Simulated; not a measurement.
Level of theory: DFT PBE, scalar-relativistic, plane waves, PAW. All cells share a 420 eV cutoff and Γ-centred k meshes spaced at most about 0.3 Å⁻¹ (about 0.25 or finer for metals, 2π included). No spin polarisation.

These are static total energies at zero pressure.

**Question.** Which of these relaxed structures of HfNb3O3 is the lowest in energy?
A.

```cif
data_structure
_symmetry_space_group_name_H-M 'P-62m'
_symmetry_Int_Tables_number 189
_cell_length_a 5.5359
_cell_length_b 5.5359
_cell_length_c 3.9915
_cell_angle_alpha 90.000
_cell_angle_beta 90.000
_cell_angle_gamma 120.000
_cell_volume 105.94
loop_
_atom_site_label
_atom_site_type_symbol
_atom_site_symmetry_multiplicity
_atom_site_Wyckoff_symbol
_atom_site_fract_x
_atom_site_fract_y
_atom_site_fract_z
_atom_site_occupancy
Hf1 Hf 1 a 0.00000 0.00000 0.00000 1
Nb1 Nb 3 g 0.55932 0.55932 0.50000 1
O1 O 3 f 0.00000 0.38705 0.00000 1
```

B.

```cif
data_structure
_symmetry_space_group_name_H-M 'P-6m2'
_symmetry_Int_Tables_number 187
_cell_length_a 6.1603
_cell_length_b 6.1603
_cell_length_c 2.8700
_cell_angle_alpha 90.000
_cell_angle_beta 90.000
_cell_angle_gamma 120.000
_cell_volume 94.32
loop_
_atom_site_label
_atom_site_type_symbol
_atom_site_symmetry_multiplicity
_atom_site_Wyckoff_symbol
_atom_site_fract_x
_atom_site_fract_y
_atom_site_fract_z
_atom_site_occupancy
Hf1 Hf 1 b 0.00000 0.00000 0.50000 1
Nb1 Nb 3 j 0.48798 0.51202 0.00000 1
O1 O 3 k 0.80511 0.19489 0.50000 1
```

C.

```cif
data_structure
_symmetry_space_group_name_H-M 'P4/mmm'
_symmetry_Int_Tables_number 123
_cell_length_a 3.1879
_cell_length_b 3.1879
_cell_length_c 8.6740
_cell_angle_alpha 90.000
_cell_angle_beta 90.000
_cell_angle_gamma 90.000
_cell_volume 88.15
loop_
_atom_site_label
_atom_site_type_symbol
_atom_site_symmetry_multiplicity
_atom_site_Wyckoff_symbol
_atom_site_fract_x
_atom_site_fract_y
_atom_site_fract_z
_atom_site_occupancy
Hf1 Hf 1 a 0.00000 0.00000 0.00000 1
Nb1 Nb 1 b 0.00000 0.00000 0.50000 1
Nb2 Nb 2 h 0.50000 0.50000 0.71889 1
O1 O 2 g 0.00000 0.00000 0.74964 1
O2 O 1 c 0.50000 0.50000 0.00000 1
```

**Answer.** B. The next of these, C, lies 59 meV/atom higher. Forms: B P-6m2; C P4/mmm; A P-62m. Counting O atoms around Hf and Nb (those within 1.25 times the shortest such distance or 1.15 times the sum of covalent radii; a slash parts the counts of unlike sites): B has Hf 3, Nb 4; C has Hf 6, Nb 2/5; A has Hf 3, Nb 2. All come from invented guesses. The lowest form computed isn't among them: it has space group Cm (No. 8), 14.8 Å³/atom and lies 19 meV/atom below the best shown.

Spin–orbit coupling, which can matter for Hf, is left out. In P-6m2, P4/mmm, P-62m an odd number of electrons in the primitive cell allows no gap without spin; a larger cell or a magnetic state could open one. A magnetic state wasn't ruled out in cells without spin, among them P-6m2, P4/mmm, P-62m. Cells relaxed within their symmetry can be saddle points. Some types were kept out of the candidates beforehand, so the set may lack a known form.
